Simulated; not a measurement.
The calculation used DFT PBE, scalar-relativistic, plane waves, PAW. Cutoff 420 eV, Γ-centred 6×6×8 mesh (10-atom cell), Gaussian smearing of 0.10 eV, no spin polarisation.

Formation energies are uncorrected and refer to the elements' standard structures at the same level. The references include grey tin.

Problem. Propose a candidate for a tetragonal metal with formula Li2Y2Sn, with a formation energy near −0.28 eV/atom and a density near 4.40 g/cm³, in a cell of 10 atoms.

Solution. Li2Y2Sn, space group P4/mbm (No. 127). Around Li lie 1 Li at 2.56 Å, 2 Sn at 2.77 Å, 2 Y at 3.01 Å and 4 Y at 3.25 Å; Y has 2 Li at 3.01 Å, 4 Li at 3.25 Å, 4 Sn at 3.49 Å and 5 Y at 3.64–3.66 Å; Sn is surrounded by 4 Li at 2.77 Å and 8 Y at 3.49 Å.

```cif
data_structure
_symmetry_space_group_name_H-M 'P4/mbm'
_symmetry_Int_Tables_number 127
_cell_length_a 7.0415
_cell_length_b 7.0415
_cell_length_c 4.7241
_cell_angle_alpha 90.000
_cell_angle_beta 90.000
_cell_angle_gamma 90.000
_cell_volume 234.24
loop_
_atom_site_label
_atom_site_type_symbol
_atom_site_symmetry_multiplicity
_atom_site_Wyckoff_symbol
_atom_site_fract_x
_atom_site_fract_y
_atom_site_fract_z
_atom_site_occupancy
Li1 Li 4 g 0.12831 0.62831 0.00000 1
Y1 Y 4 h 0.68384 0.18384 0.50000 1
Sn1 Sn 2 a 0.00000 0.00000 0.00000 1
```

The volume per atom is 23.42 Å³. The density is 4.40 g/cm³, the formation energy is −0.28 eV/atom and the gap on the 6×6×8 mesh of the 10-atom cell is 0 eV (a metal).

It was reached by relaxing an invented guess, and it needn't be the stable form of this composition. The answer needn't be unique; the calculation gave this one.

A later test with randomly moved atoms came back to the same energy, though modes that don't fit the test's cell weren't probed.

Timing: 3 of the runs behind this (PBE cell relaxation; inputs of 10 atoms) took 32 s to 2.3 min of wall time each, on one thread of Intel Xeon 6975P-C (Granite Rapids). Launch command: `dft run input.yaml --threads 1 --pin off --max-ram 2560MiB --backend cpu --events-out ev --progress --plain --runs-dir out`. The hosts were shared with other jobs. The program was a development build.
